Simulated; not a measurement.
Method: DFT PBE, scalar-relativistic, plane waves, PAW. The final run on the 12-atom cell used 420 eV, a Γ-centred 6×6×10 mesh, 0.10 eV smearing and no spin polarisation.

Energies over the elements count from the elements' standard structures at the same level (O₂ as a molecule), with no fitted energy shifts.

**Question.** Suggest a trial structure for a hexagonal metal made of O and Te, with a formation energy near −0.67 eV/atom and about 15 Å³ per atom, in a cell of 12 atoms. Its symmetry should be P6/mmm (No. 191).

**Answer.** TeO3, space group P6/mmm (No. 191). Around Te lie 6 O at 1.92–1.94 Å; O on a site of symmetry mmm has 2 Te at 1.92 Å; O on a site of symmetry mm2 is surrounded by 2 Te at 1.94 Å.

```cif
data_structure
_symmetry_space_group_name_H-M 'P6/mmm'
_symmetry_Int_Tables_number 191
_cell_length_a 7.3423
_cell_length_b 7.3423
_cell_length_c 3.8438
_cell_angle_alpha 90.000
_cell_angle_beta 90.000
_cell_angle_gamma 120.000
_cell_volume 179.46
loop_
_atom_site_label
_atom_site_type_symbol
_atom_site_symmetry_multiplicity
_atom_site_Wyckoff_symbol
_atom_site_fract_x
_atom_site_fract_y
_atom_site_fract_z
_atom_site_occupancy
Te1 Te 3 f 0.50000 0.00000 0.00000 1
O1 O 3 g 0.50000 0.00000 0.50000 1
O2 O 6 l 0.59957 0.79979 0.00000 1
```

* Volume per atom: 14.95 Å³
* Density: 4.87 g/cm³
* Energy over the elements: −0.67 eV/atom
* Gap on the 6×6×10 mesh of the 12-atom cell: 0 eV (a metal)

The structure comes from a generated guess, relaxed at this level; another structure or a mixture of phases may lie lower. The answer needn't be unique; the calculation gave this one.

These runs have no spin–orbit coupling, which can matter for Te. The reference form of Te is held partly by dispersion forces, which this level lacks. A structure relaxed within its symmetry needn't be a true minimum.

Wall time of the runs with 12 atoms in the input, where recorded: PBE single point, 6.3 s; PBE cell relaxation (2 runs), 71 s to 3 min each. They ran on one thread of AMD EPYC 7R43 (Zen 3). Launch command: `dft run input.yaml --threads 1 --pin off --max-ram 2560MiB --backend cpu --events-out ev --progress --plain --runs-dir out`. This isn't a like-for-like benchmark. The hosts were shared, and the program was a development build.
